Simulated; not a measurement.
Input, command and steps of a relaxation.

```yaml
crystal:
  lattice:
    - [4.1257485112, 2.2598141451, 0.2052945528]
    - [-0.2467558364, 5.3263079075, 4.7378779619]
    - [4.9601230333, -3.3257072437, 5.2237793386]
  atoms:
    - { symbol: V, position: [0.1074026367, 0.9297204792, 0.3405180025] }
    - { symbol: V, position: [0.6399932294, 0.7731721652, 0.4014840029] }
    - { symbol: V, position: [0.8772482936, 0.7268314133, 0.0899828316] }
    - { symbol: V, position: [0.3814990439, 0.6035396754, 0.1688513189] }
    - { symbol: Sn, position: [0.6205303857, 0.1375987667, 0.1543289987] }
    - { symbol: Sn, position: [0.9117928778, 0.3707656797, 0.3278742357] }
    - { symbol: Sn, position: [0.0049101275, 0.8982455453, 0.7240829442] }
    - { symbol: Sn, position: [0.4486751511, 0.1427473225, 0.5991059073] }
    - { symbol: Au, position: [0.005420245, 0.3774278548, 0.9205816051] }
    - { symbol: Au, position: [0.1614950787, 0.5515139845, 0.530580374] }
    - { symbol: Au, position: [0.4938202432, 0.5578391811, 0.7924633645] }
    - { symbol: Au, position: [0.351126351, 0.9403638197, 0.9613150536] }
  symmetry: { detect: false }
basis:
  ecutwfc: 420
kpoints:
  mp_grid: { grid: [5, 3, 3] }
hamiltonian:
  xc: pbe
scf:
  occupations: { method: gaussian, width: 0.1 }
  lower_state_search: "off"
output:
  forces: true
  stress: true
  eigenvalues: true
relax:
  adjacent_minimum: "off"
  f_tol: 0.04
  max_steps: 25
  cell: { stress_tol: 0.3 }
```

```bash
dft run input.yaml --threads 4 --pin off --max-ram 9216MiB --backend cpu --events-out ev --progress --plain --runs-dir out
```

Method: DFT PBE, scalar-relativistic, plane waves, PAW.

Of 6 frames 6 are shown, positions in Å and forces in eV/Å; the SCF threshold varies from step to step. Steps run on the plane waves of an earlier cell, with a Pulay correction in the pressure. The basis is chosen afresh for the last frame, the zero of the energies, and can be on the way; energy and pressure step there, also at an unchanged geometry. The mark taken_back stands on steps that the optimiser undid.

```xyz
12
Lattice="4.1257 2.2598 0.2053 -0.2468 5.3263 4.7379 4.9601 -3.3257 5.2238" Properties=species:S:1:pos:R:3:forces:R:3 pbc="T T T" step=1 free_energy_over_end_meV_per_atom=2.91 pressure_GPa=-0.01
V     1.9027    4.0622    6.2057    0.0220   -0.2070   -0.0840
V     4.4411    4.2292    5.8918   -0.0890    0.0030    0.1550
V     3.8863    5.5545    4.0938   -0.1100    0.0800   -0.0550
V     2.2626    3.5152    3.8199    0.1130    0.0740    0.0650
Sn    3.2917    1.6219    1.5855   -0.0090   -0.0260   -0.0890
Sn    5.2966    2.9449    3.6566   -0.0200    0.0920    0.0430
Sn    3.3902    2.3873    8.0392    0.0730   -0.0840   -0.0270
Sn    4.7875   -0.2182    3.8980    0.0220   -0.0120   -0.0030
Au    4.4954   -1.0390    6.5982   -0.0250    0.0380   -0.0060
Au    3.1619    1.5379    5.4178   -0.0460   -0.0250    0.0590
Au    5.8304    1.4517    6.8840    0.0120    0.0700   -0.0810
Au    5.9849    2.6051    9.5491    0.0580   -0.0040    0.0220
12
Lattice="4.1182 2.2295 0.2074 -0.2881 5.3309 4.7890 4.9689 -3.3082 5.2145" Properties=species:S:1:pos:R:3:forces:R:3 pbc="T T T" step=2 free_energy_over_end_meV_per_atom=0.98 pressure_GPa=0.02
V     1.8579    4.0245    6.2471   -0.0120   -0.0320   -0.0240
V     4.3788    4.2148    5.9442    0.0240   -0.0240    0.1660
V     3.8486    5.5493    4.1352   -0.0800   -0.0020   -0.0720
V     2.2435    3.5176    3.8596    0.1080    0.0510   -0.0180
Sn    3.2764    1.6053    1.5642   -0.0290    0.0180    0.1220
Sn    5.2575    2.9583    3.6859    0.0250   -0.0560   -0.0800
Sn    3.3932    2.3653    8.0610   -0.0670    0.0800   -0.0290
Sn    4.7926   -0.2266    3.9075    0.0440    0.0200   -0.0360
Au    4.4844   -0.9938    6.6154    0.0550   -0.0690    0.0030
Au    3.1288    1.5243    5.4512   -0.0270   -0.0100   -0.0790
Au    5.8234    1.4900    6.8864    0.0010   -0.0050    0.0000
Au    5.9717    2.6100    9.5949   -0.0430    0.0280    0.0460
12
Lattice="4.1121 2.2177 0.2072 -0.2968 5.3192 4.7897 4.9748 -3.3161 5.2234" Properties=species:S:1:pos:R:3:forces:R:3 pbc="T T T" step=3 free_energy_over_end_meV_per_atom=0.24 pressure_GPa=0.05
V     1.8480    4.0001    6.2423   -0.0240    0.0070    0.0000
V     4.3669    4.1925    5.9580    0.0330    0.0050    0.0590
V     3.8302    5.5343    4.1387   -0.0700   -0.0080   -0.0480
V     2.2455    3.5155    3.8577    0.0470    0.0360   -0.0440
Sn    3.2689    1.5886    1.5870   -0.0020    0.0100   -0.0110
Sn    5.2459    2.9389    3.6837   -0.0080   -0.0130    0.0090
Sn    3.3821    2.3526    8.0546    0.0040   -0.0140   -0.0030
Sn    4.8050   -0.2357    3.9129    0.0120    0.0070    0.0210
Au    4.5033   -1.0154    6.6231    0.0090   -0.0100    0.0070
Au    3.1197    1.5084    5.4379   -0.0010   -0.0240   -0.0180
Au    5.8259    1.4768    6.8943    0.0060   -0.0020    0.0360
Au    5.9589    2.5935    9.6195   -0.0060    0.0060   -0.0090
12
Lattice="4.1159 2.2154 0.2129 -0.2884 5.3103 4.7861 4.9949 -3.3305 5.2518" Properties=species:S:1:pos:R:3:forces:R:3 pbc="T T T" step=4 free_energy_over_end_meV_per_atom=0.43 pressure_GPa=-0.20 taken_back
V     1.8514    3.9790    6.2414    0.0050    0.0470    0.0360
V     4.3789    4.2145    5.9772    0.0260   -0.1460    0.0300
V     3.8426    5.5294    4.1383   -0.0970    0.0050   -0.0500
V     2.2573    3.5001    3.8563    0.0580    0.0410   -0.0430
Sn    3.2712    1.5853    1.5948   -0.0130    0.0020    0.0170
Sn    5.2507    2.9273    3.7043   -0.0250   -0.0040    0.0130
Sn    3.4082    2.3320    8.0595    0.0170    0.0080   -0.0160
Sn    4.8259   -0.2484    3.9437    0.0050    0.0200    0.0010
Au    4.5375   -1.0395    6.6505    0.0100    0.0110   -0.0040
Au    3.1181    1.4882    5.4467    0.0400    0.0140   -0.0040
Au    5.8622    1.4516    6.9247   -0.0210   -0.0020    0.0350
Au    5.9955    2.5702    9.6472   -0.0050    0.0060   -0.0150
12
Lattice="4.1115 2.2095 0.2081 -0.2994 5.3063 4.7926 4.9842 -3.3218 5.2400" Properties=species:S:1:pos:R:3:forces:R:3 pbc="T T T" step=5 free_energy_over_end_meV_per_atom=0.01 pressure_GPa=-0.08
V     1.8404    3.9830    6.2470    0.0140   -0.0050   -0.0030
V     4.3695    4.1844    5.9807   -0.0110    0.0260   -0.0250
V     3.8140    5.5163    4.1373   -0.0120   -0.0340    0.0250
V     2.2546    3.5078    3.8523    0.0030    0.0070    0.0030
Sn    3.2630    1.5802    1.5905    0.0070   -0.0010   -0.0060
Sn    5.2404    2.9247    3.6969   -0.0060   -0.0020    0.0150
Sn    3.3881    2.3329    8.0570    0.0030   -0.0050   -0.0120
Sn    4.8207   -0.2426    3.9328   -0.0060    0.0130    0.0010
Au    4.5240   -1.0301    6.6387    0.0010    0.0010   -0.0150
Au    3.1171    1.4918    5.4391    0.0030    0.0060   -0.0040
Au    5.8417    1.4616    6.9235    0.0030   -0.0050    0.0070
Au    5.9625    2.5741    9.6394    0.0010   -0.0020    0.0140
12
Lattice="4.1115 2.2095 0.2081 -0.2994 5.3063 4.7926 4.9842 -3.3218 5.2400" Properties=species:S:1:pos:R:3:forces:R:3 pbc="T T T" step=6 free_energy_over_end_meV_per_atom=0.00 pressure_GPa=-0.08
V     1.8404    3.9830    6.2470    0.0140   -0.0050   -0.0030
V     4.3695    4.1844    5.9807   -0.0110    0.0260   -0.0250
V     3.8140    5.5163    4.1373   -0.0120   -0.0340    0.0250
V     2.2546    3.5078    3.8523    0.0030    0.0070    0.0030
Sn    3.2630    1.5802    1.5905    0.0070   -0.0010   -0.0060
Sn    5.2404    2.9247    3.6969   -0.0060   -0.0020    0.0150
Sn    3.3881    2.3329    8.0570    0.0040   -0.0050   -0.0120
Sn    4.8207   -0.2426    3.9328   -0.0060    0.0130    0.0010
Au    4.5240   -1.0301    6.6387    0.0010    0.0010   -0.0150
Au    3.1171    1.4918    5.4391    0.0030    0.0060   -0.0040
Au    5.8417    1.4616    6.9235    0.0030   -0.0050    0.0070
Au    5.9625    2.5741    9.6394    0.0010   -0.0030    0.0140
```

The run took 97 s on 4 threads of Intel(R) Xeon(R) Platinum 8259CL CPU @ 2.50GHz (Skylake/Cascade Lake) (shared host), peak memory 1.2 GiB.

The k mesh is coarse. Spin–orbit coupling is left out, which can shift energies with elements as heavy as these.